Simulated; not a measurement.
# What DFT gives for NiPt

```
Ni Pt
1.0
     2.93484   -0.04444    0.00976
    -0.04444    2.94112    0.04907
     0.00976    0.04907    2.96955
Ni Pt
1 1
Cartesian
  1.5968 1.5024 1.5845
  2.8444 0.1489 2.9192
```

The numbers come from plane-wave PAW DFT: r2SCAN, no spin polarisation, 500 eV, 6×6×6 (shifted by 0.5, 0.5, 0.5 steps) k points, fermi-dirac occupations (width 0.1 eV). Nothing was relaxed.

(1) Which element gives electrons and which takes them?

(2) Which atom feels the largest force, and which way?

(3) Describe some of the short contacts.

(4) Is it stable against the elements?

(5) Metal or insulator?

Origin: a cell with some sites substituted, so it need not be a known compound. Caveats: no spin polarisation, so a magnetic state may lie lower; the k mesh is coarse if the cell is a metal; atoms or cell far from equilibrium.

Answers

(1) Bader charges in e: Ni +0.39, Pt -0.39. In the mean Ni gives up most and Pt takes most.

(2) The largest is on Ni1 (and as large on other atoms): 2.68 eV/Å, components (-1.94, 1.12, -1.46). It makes 166° with the line to a nearest neighbour, Pt2 at 2.27 Å, pointing away from it.

(3) Ni–Pt at 2.27 Å: least valence density 0.67 e/Å³ and ELF 0.28 there. Both are smooth PAW fields, read partly inside the augmentation spheres.

(4) 0.19 eV an atom against the elements' usual phases (free molecules for gases, crystals otherwise, with no correction for O₂ or N₂), so at this geometry it isn't bound against them. Relaxing would lower it.

(5) It is a metal, with about 2.7 states/eV a cell as the mean within 0.25 eV of the Fermi level, mostly Ni d (56 %) and Pt d (40 %).

Run time: the run behind this (2 atoms in its input) took 39 s (wall time) on 2 threads (processor not recorded). The program was a development build.
